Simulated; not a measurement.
Cd₃HgO₄: stable or not

The structure comes from a generated guess, relaxed at this level; another structure or a mixture of phases may lie lower.

Theory: DFT PBE, scalar-relativistic, plane waves, PAW. Cutoff 420 eV, Γ-centred 8×8×8 mesh (8-atom cell), Gaussian smearing of 0.10 eV, no spin polarisation.

```cif
data_structure
_symmetry_space_group_name_H-M 'Pm-3m'
_symmetry_Int_Tables_number 221
_cell_length_a 4.8090
_cell_length_b 4.8090
_cell_length_c 4.8090
_cell_angle_alpha 90.000
_cell_angle_beta 90.000
_cell_angle_gamma 90.000
_cell_volume 111.21
loop_
_atom_site_label
_atom_site_type_symbol
_atom_site_symmetry_multiplicity
_atom_site_Wyckoff_symbol
_atom_site_fract_x
_atom_site_fract_y
_atom_site_fract_z
_atom_site_occupancy
Cd1 Cd 3 c 0.50000 0.00000 0.50000 1
Hg1 Hg 1 a 0.00000 0.00000 0.00000 1
O1 O 3 d 0.00000 0.50000 0.00000 1
O2 O 1 b 0.50000 0.50000 0.50000 1
```

The zero of energy is the elements' standard structures at the same level (O₂ as a molecule); no fitted shifts are applied. The references include crystalline Hg.

Question: These tests were run: energy against the elements; elastic tensor. What do they show?

Answer:

| test | result |
| --- | --- |
| energy against the elements | −0.78 eV/atom |
| elastic tensor | least eigenvalue 40 GPa |

It fails none of these tests. Other phases of the system weren't compared here, so this isn't yet thermodynamic stability. Phonons away from Γ weren't computed.

Spin–orbit coupling, which can matter for Hg, is left out. The run for the elastic tensor used an 8×8×8 k mesh and Fermi–Dirac smearing of 0.15 eV.

Wall times with 8 atoms in the input, where recorded: PBE single point, 2.2 s; PBE cell relaxation (2 runs), 17 to 22 s each; PBE elastic-constant run, 81 s. They ran on one thread of Intel Xeon 6975P-C (Granite Rapids). Launch command: `dft run input.yaml --threads 1 --pin off --max-ram 2560MiB --backend cpu --events-out ev --progress --plain --runs-dir out`. Each time covers all that its run computed. The hosts were shared with other jobs. The program was a development build.
